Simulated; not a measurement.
**Li3N: how the settings move a single-point run**

Question: which choices in the input matter for Li3N?

Computed with an electronic-structure code (reference: DFT, LDA, all-electron LAPW, non-relativistic, unless a step's input says otherwise).

### Step 1. The starting structure

Symmetry: P6/mmm, No. 191, hexagonal system. Conventional cell: a = 3.610 Å, b = 3.610 Å, c = 3.855 Å, α = 90.00°, β = 90.00°, γ = 120.00°. Around Li (site symmetry 6/mmm) lie 2 N at 1.93 Å. Li (site symmetry -6m2) has 3 Li at 2.08 Å and 3 N at 2.08 Å as nearest neighbours. Around N (site symmetry 6/mmm) lie 8 Li at 1.93 to 2.08 Å.

Coordinates:

```xyz
4
Lattice="3.6097 0.0000 0.0000 -1.8049 3.1261 0.0000 0.0000 0.0000 3.8546" Properties=species:S:1:pos:R:3 pbc="T T T"
Li    0.0000    0.0000    1.9273
Li    0.0000    2.0841    0.0000
Li    1.8049    1.0420    0.0000
N     0.0000    0.0000    0.0000
```

### Step 2. The reference run

Input file input.yaml:

```yaml
crystal:
  lattice:
    - [3.6097274002, 0.0, 0.0]
    - [-1.8048637001, 3.1261156293, 0.0]
    - [0.0, 0.0, 3.85463861]
  atoms:
    - { symbol: Li, position: [0.0, 0.0, 0.5] }
    - { symbol: Li, position: [0.3333333333, 0.6666666667, 0.0] }
    - { symbol: Li, position: [0.6666666667, 0.3333333333, 0.0] }
    - { symbol: "N", position: [0.0, 0.0, 0.0] }
kpoints:
  mp_grid: { grid: [10, 10, 8] }
  band_path:
    path:
      - [0.0, 0.0, 0.0]
      - [0.5, 0.0, 0.0]
      - [0.3333333333, 0.3333333333, 0.0]
      - [0.0, 0.0, 0.0]
      - [0.0, 0.0, 0.5]
      - [0.5, 0.0, 0.5]
      - [0.3333333333, 0.3333333333, 0.5]
      - [0.0, 0.0, 0.5]
      - [0.5, 0.0, 0.5]
    npoints: 5
scf:
  occupations: { method: fermi_dirac, width: 0.02 }
hamiltonian:
  xc: lda
  pseudopotentials:
    kind: all_electron
    lapw: { basis_error: 0.0005 }
    relativity: none
output:
  forces: true
  stress: true
  eigenvalues: true
```

Started as:

```console
dft run input.yaml --threads 1 --pin off --max-ram 4096MiB --backend cpu --events-out ev --progress --plain --runs-dir out
```

### Step 3. Changing settings: xc_grid 1

Edit input.yaml of step 2 so:

```diff
@@ -36 +36,3 @@
   eigenvalues: true
+basis:
+  xc_grid: 1
```

Q: Predict the outcome of this session. Wanted: for each run, ending; energy change; pressure; gap; force.

As calculated:

| run | ending | energy change | pressure (GPa) | gap (eV) | force (eV/Å) | cycles | time |
| --- | --- | --- | --- | --- | --- | --- | --- |
| reference | converged | 0 | -3.0 | 1.13 | 0.00 | 8 | 14 s |
| 1: xc_grid 1 | converged | 0.0 meV/atom | -3.0 | 1.13 | 0.00 | 8 | 14 s |

Residual by cycle in the longest SCF loop of each run; runs are numbered as in the table. The quantity is the density residual dr2, in eV.

```csv
cycle,reference,run 1
1,10.7,10.7
2,5.49,5.49
3,0.441,0.441
4,0.253,0.253
5,0.0549,0.0549
6,0.00263,0.00263
7,2.6e-5,2.6e-5
8,4.2e-8,4.2e-8
```

**Reading.** The changed input (numerical grids) leaves the energy the same to the digits printed.

The gaps are Kohn-Sham values of a semilocal functional, not quasiparticle or optical gaps.

Time and hardware: two timed runs behind this (inputs of 4 atoms) needed 14 s of wall time each, on one thread of Arm Neoverse V1. The hosts were shared, and the program was a development build.
